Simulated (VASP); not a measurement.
Here is a VASP 6.6.1 calculation.

POSCAR

```
SrTe
1.0
    0.0000000000      3.3527582052      3.2618984579
    3.3527582052      0.0000000000      3.2618984579
    3.3527582052      3.3527582052      0.0000000000
Sr Te
1 1
Direct
    0.0000000000      0.0000000000      0.0000000000
    0.5000000000      0.5000000000      0.5000000000
```

File INCAR.step1:

```
SYSTEM = SrTe
PREC     = Accurate       ! precision mode
ENCUT    = 520            ! plane-wave cutoff, eV
EDIFF    = 1E-5           ! SCF threshold, eV
ISMEAR   = 0              ! smearing method
SIGMA    = 0.01           ! smearing width, eV
LREAL    = .False.        ! projectors in reciprocal space
LASPH    = .True.         ! aspherical terms in the spheres
NELM     = 100            ! most SCF steps
ALGO     = Normal         ! electronic algorithm
ISIF     = 2              ! what is computed and relaxed
LWAVE    = .True.         ! write WAVECAR
LCHARG   = .False.        ! write CHGCAR
GGA      = PE             ! functional
NBANDS   = 15             ! bands
```

The input INCAR.step2:

```
SYSTEM = SrTe
PREC     = Accurate       ! precision mode
ENCUT    = 520            ! plane-wave cutoff, eV
EDIFF    = 1E-6           ! SCF threshold, eV
ISMEAR   = 0              ! smearing method
SIGMA    = 0.01           ! smearing width, eV
LREAL    = .False.        ! projectors in reciprocal space
LASPH    = .True.         ! aspherical terms in the spheres
NELM     = 100            ! most SCF steps
ALGO     = Normal         ! electronic algorithm
ISIF     = 2              ! what is computed and relaxed
LWAVE    = .False.        ! write WAVECAR
LCHARG   = .False.        ! write CHGCAR
GGA      = PE             ! functional
LHFCALC  = .True.         ! exact exchange
HFSCREEN = 0.2079         ! screening, 1/A
PRECFOCK = Normal       
ISTART   = 1            
NBANDS   = 15             ! bands
```

File KPOINTS:

```
Automatic mesh
0
Gamma
  4 4 4
  0 0 0
```

Potentials or basis: VASP PAW PBE potentials, release 64 (Sr_sv, Te).

Command:

```sh
$ cat potpaw_PBE.64/Sr_sv/POTCAR potpaw_PBE.64/Te/POTCAR > POTCAR
$ cp INCAR.step1 INCAR
$ mpirun -np 1 vasp_std > vasp.out
$ cp INCAR.step2 INCAR
$ mpirun -np 1 vasp_std > vasp.out
```

(1) Estimate the pressure.

(2) Estimate the band gap on the k mesh.

Results:

(1) 0.9 GPa.

(2) 2.39 eV, indirect (least direct gap 3.20 eV).

Caveat: the PAW data sets were made with another functional, which shifts forces and pressure a little; spin-orbit coupling is left out, which moves the levels of the heavy elements.

Time and hardware: the HSE06 single point behind this (2 atoms in its input) took 10 min on one MPI rank of AMD EPYC 9R45 (Zen 5). The host was shared, so the time is rough.
